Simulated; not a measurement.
This Rb2PbS2 structure is the end of a relaxation. The cell was found from a structure generator's guess, not taken from experiment.

Computed with DFT PBE, scalar-relativistic, plane waves, PAW. Cutoff 420 eV, Γ-centred mesh, Gaussian smearing, no spin polarisation.

```cif
data_structure
_symmetry_space_group_name_H-M 'P 1'
_symmetry_Int_Tables_number 1
_cell_length_a 10.5565
_cell_length_b 10.5565
_cell_length_c 10.5565
_cell_angle_alpha 25.646
_cell_angle_beta 25.646
_cell_angle_gamma 25.646
_cell_volume 194.02
loop_
_atom_site_label
_atom_site_type_symbol
_atom_site_fract_x
_atom_site_fract_y
_atom_site_fract_z
_atom_site_occupancy
Rb1 Rb 0.23211 0.23211 0.23211 1
Rb2 Rb 0.76789 0.76789 0.76789 1
Pb1 Pb 0.00000 0.00000 0.00000 1
S1 S 0.38538 0.38538 0.38538 1
S2 S 0.61462 0.61462 0.61462 1
```

Energies over the elements count from the elements' standard structures at the same level, with no fitted energy shifts.

(1) Find its symmetry and describe it.

(2) How far does it lie from the elements in energy?

(3) Is it a metal?

## Answers

(1) R-3m (No. 166). Conventional cell: a = 4.686 Å, c = 30.612 Å. Around Rb lie 3 S at 3.10 Å; around Pb lie 6 S at 3.14 Å; around S lie 3 Rb at 3.10 Å and 3 Pb at 3.14 Å.

(2) −0.693 eV/atom.

(3) No, the gap on the 6×6×6 mesh is 0.80 eV.

The last run used a 6×6×6 mesh for its 5-atom cell and Gaussian smearing of 0.02 eV. Spin–orbit coupling, which can matter for Pb, is left out. Kohn–Sham gaps at this level usually fall short of measured ones. The missing spin–orbit coupling can work the other way here. The reference form of S is held partly by dispersion forces, which this level lacks. Symmetry constrained the relaxation, so the result can be a saddle point. Another cell of the same search, in P1, lies 163 meV/atom lower, so this cell isn't the stable form at this level.

Timing: 4 of the runs behind this (PBE cell relaxation; inputs of 5 atoms) needed 26 s to 1.8 min of wall time each, on one thread of Arm Neoverse V1. Launch command: `dft run input.yaml --threads 1 --pin off --max-ram 2560MiB --backend cpu --events-out ev --progress --plain --runs-dir out`. The hosts were shared, so the times are rough. The program was a development build.
